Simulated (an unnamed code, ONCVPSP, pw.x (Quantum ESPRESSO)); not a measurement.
boron: does the ONCV potential hold in the solid?

- Element: B (Z = 5)
- Generator: ONCVPSP 4.0.1.1 (patched build)
- Type: optimised norm-conserving Vanderbilt (ONCV)
- Functional: PBE
- Relativity: scalar-relativistic
- Frozen core: [He]
- Valence charge: 3
- Reference configuration: 2s2 2p1
- Partial waves: 2s: rc 1.25 bohr, ncon 4, nbas 7, qcut 6.1 1/bohr, 2 projectors, debl 3.5 Ha; 2p: rc 4.00 bohr, ncon 3, nbas 7, qcut 4 1/bohr, 2 projectors, debl 1.1 Ha
- Local potential: polynomial inside 1.10 bohr (lpopt 5, dvloc0 0 Ha)
- Core correction: Teter function, fcfact 4, rcfact 1.05

Crystal test: bcc B in pw.x 7.5, no spin, 18³ k-points, Fermi–Dirac smearing 0.01 Ry, cutoffs 50/200 Ry. The reference is all-electron LAPW (unnamed code) with the same functional, mesh and smearing; V0 and B0 come from Birch–Murnaghan fits to the pressures at five volumes. Errors are pseudo minus all-electron; Δ is the rms difference of the E(V) curves that follow from these fits, minima aligned, over ±6 % about the mean V0. Mesh and smearing are coarse, so the numbers serve the comparison and aren't converged zero-temperature values; the lattice is a test structure that the element need not adopt.

All-electron: a0 = 2.308 Å (V0 = 6.15 Å³/atom), B0 = 225.7 GPa.

How far does the potential miss the all-electron equation of state?

converged, but broken (pressure over 100 GPa off). The pressure does not cross zero within the volumes sampled, so no fit is given. The largest radius (4.00 bohr) exceeds half the bond length (1.89 bohr), so the spheres overlap, which is one possible source of error among others. The pseudo pressure rises with volume over the whole range, a mechanical instability. A pressure error of this size marks a broken potential; the numbers have no physical meaning.

| V (Å³/atom) | P all-electron (GPa) | P pseudo (GPa) |
| --- | --- | --- |
| 5.869 | 11.78 | -169.12 |
| 6.024 | 4.93 | -164.70 |
| 6.178 | -1.02 | -160.22 |
| 6.332 | -6.17 | -155.72 |
| 6.487 | -10.61 | -151.20 |

At the middle volume, how do free energy and pressure move when the wave cutoff is lowered (ecutrho kept at four times it)?

```json
{"cutoff (Ry)": "22", "shift of F (meV/atom)": "+79.3", "shift of P (GPa)": "-7.42"}
{"cutoff (Ry)": "30", "shift of F (meV/atom)": "+10.4", "shift of P (GPa)": "-1.45"}
{"cutoff (Ry)": "40", "shift of F (meV/atom)": "+0.9", "shift of P (GPa)": "-0.07"}
```

The run at the middle volume (195 k-points, 5 iterations) took about 6.8 s on one core of a shared host (Neoverse-N1, 64 threads, 124 GiB, load 60).
